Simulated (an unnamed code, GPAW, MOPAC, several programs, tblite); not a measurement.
## What each method gives for MoSi2As4 (MoSi2N4-type monolayer)

A free-standing MoSi2N4-type monolayer of MoSi2As4, relaxed with r2SCAN in the unnamed code, was computed with several methods. In-plane lattice: a = 3.601 Å, b = 3.601 Å, γ = 120.0°; thickness between the outer nuclei 9.81 Å. Mo is surrounded by 6 As at 2.55 Å; As is surrounded by 1 Si at 2.33 Å and 3 Mo at 2.55 Å; Si is surrounded by 4 As at 2.33–2.35 Å; As is surrounded by 3 Si at 2.35 Å. All values are calculated for a non-magnetic cell, which may be hypothetical.

```cif
data_structure
_symmetry_space_group_name_H-M 'P 1'
_symmetry_Int_Tables_number 1
_cell_length_a 3.6011
_cell_length_b 3.6011
_cell_length_c 42.6870
_cell_angle_alpha 90.000
_cell_angle_beta 90.000
_cell_angle_gamma 120.000
_cell_volume 479.40
loop_
_atom_site_label
_atom_site_type_symbol
_atom_site_fract_x
_atom_site_fract_y
_atom_site_fract_z
_atom_site_occupancy
Mo1 Mo 0.00000 0.00000 0.30454 1
As1 As 0.33333 0.66667 0.33932 1
As2 As 0.33333 0.66667 0.26976 1
Si1 Si 0.33333 0.66667 0.39396 1
Si2 Si 0.33333 0.66667 0.21513 1
As3 As 0.66667 0.33333 0.41944 1
As4 As 0.66667 0.33333 0.18964 1
```
The sheet repeats along a and b alone.

Gaps and times are for a single point on this cell. Times are rough, from shared hosts (Arm Neoverse V1), and each method has its own mesh and cell size. PM6 (MOPAC): levels, charges or heat of formation failed a check of plausibility, so no values are given. PM6 (MOPAC), PM7 (MOPAC), GFN1-xTB (tblite), GFN2-xTB (tblite) treat a cluster of cells at its zone centre, which samples few k points: where these miss a band edge, the gap comes out too large for that reason alone. Gaps from k meshes are read at a limited set of points (mesh, symmetry points, PBE's band edges), so each method's own least gap may be somewhat smaller. xTB and the PM methods were fitted mostly to molecules, and can miss a solid's gap by electronvolts. GLLB-SC's gap includes the derivative discontinuity. d marks a direct gap, i an indirect one (no mark: not told apart), a dash a value that wasn't computed or didn't pass its checks.

| method | kind | gap (eV) | atoms computed | processor time |
| --- | --- | --- | --- | --- |
| GFN1-xTB (tblite) | tight binding | 0.42 | 63 | – |
| GFN2-xTB (tblite) | tight binding | 0.56 | 63 | – |
| light PBE (260 eV, its own mesh) | light plane-wave | 0.59 d | 7 | 12 s |
| PM7 (MOPAC) | semi-empirical | 5.16 | 63 | – |
| PBE | semilocal | 0.60 d | 7 | 64 s |
| PM6 (MOPAC) | semi-empirical | – | 63 | – |
| r2SCAN | semilocal | 0.67 d | 7 | 2.2 min |
| GLLB-SC (GPAW) | model potential | 0.81 | 7 | – |

Against r2SCAN (0.67 eV) the nearest gap at the points sampled is that of PBE (-0.07 eV) and the farthest that of PM7 (MOPAC) (+4.49 eV). r2SCAN is only a yardstick of convenience: semilocal gaps usually lie below measured ones, which GLLB-SC and hybrids aim to mend.

Spin-orbit coupling is left out.
